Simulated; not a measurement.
A trial structure of ScTaO2 was built thus: random cell by space group and Wyckoff sites (P-3m1, No. 164). The dimensions are guesses.

```cif
data_structure
_symmetry_space_group_name_H-M 'P-3m1'
_symmetry_Int_Tables_number 164
_cell_length_a 3.7050
_cell_length_b 3.7050
_cell_length_c 5.1739
_cell_angle_alpha 90.000
_cell_angle_beta 90.000
_cell_angle_gamma 120.000
_cell_volume 61.51
loop_
_atom_site_label
_atom_site_type_symbol
_atom_site_symmetry_multiplicity
_atom_site_Wyckoff_symbol
_atom_site_fract_x
_atom_site_fract_y
_atom_site_fract_z
_atom_site_occupancy
Sc1 Sc 1 a 0.00000 0.00000 0.00000 1
Ta1 Ta 1 b 0.00000 0.00000 0.50000 1
O1 O 2 d 0.33333 0.66667 0.53066 1
```

These are results of DFT PBE, scalar-relativistic, plane waves, PAW, not measurements. Cutoff 420 eV, Gaussian smearing, Γ-centred meshes. Cell and atoms relax first on a coarse mesh and then on a finer one. In between, the cell is made exact in the group found at 0.06 Å. In metals the finer mesh still leaves noise of several meV/atom or more. The steps can't lower the symmetry of their start. No spin polarisation in the relaxation; trial moments died out in a coarse test.

A guess keeps its type if space group and coordination stay and the shape of the cell changes little (axis ratios within about 15 %, angles within 6°); the volume may change.

Task: Will the relaxed cell still be of the starting type?

Result: It doesn't keep its type. The symmetry stays P-3m1 (No. 164). The volume per atom shrinks by 27.9 %, from 15.4 to 11.1 Å³. The shortest distance goes from 2.14 Å (Ta–O) to 2.25 Å (Sc–O). The ratio c/a of the conventional cell changes by a factor of 1.52. Counting neighbours within 15 % of an atom's shortest distance, the start has O 6, Sc 2, Ta 6 and the end O 6, Sc 6, Ta 6. In detail, at the end around Sc lie 6 O at 2.25 Å, 6 Sc at 2.89 Å and 2 Ta at 3.07 Å; Ta has 6 O at 2.29 Å, 6 Ta at 2.89 Å and 2 Sc at 3.07 Å; around O lie 3 Sc at 2.25 Å and 3 Ta at 2.29 Å.

```
Sc Ta O
1.0
     2.88666    0.00000    0.00000
    -1.44333    2.49992    0.00000
     0.00000    0.00000    6.14139
Sc Ta O
1 1 2
Cartesian
  0.0000 0.0000 0.0000
  0.0000 0.0000 3.0707
  0.0000 1.6666 4.6349
  1.4433 0.8333 1.5065
```

The last run used an 18×18×8 mesh (in the run's order of axes) for its 4-atom cell and Gaussian smearing of 0.10 eV. These runs have no spin–orbit coupling, which can matter for Ta. A structure relaxed within its symmetry needn't be a true minimum. Another cell of ScTaO2 relaxed alike, in Pmmm, lies 124 meV/atom lower, so this cell isn't the stable form at this level.

Wall time of the runs with 4 atoms in the input, where recorded: PBE single point (3 runs), 1.8 to 7.5 s each; PBE cell relaxation (3 runs), 34 s to 2.8 min each. They ran on one thread of Arm Neoverse V2. Launch command: `dft run input.yaml --threads 1 --pin off --max-ram 2560MiB --backend cpu --events-out ev --progress --plain --runs-dir out`. Each time covers all that its run computed. The hosts were shared with other jobs. The program was a development build.
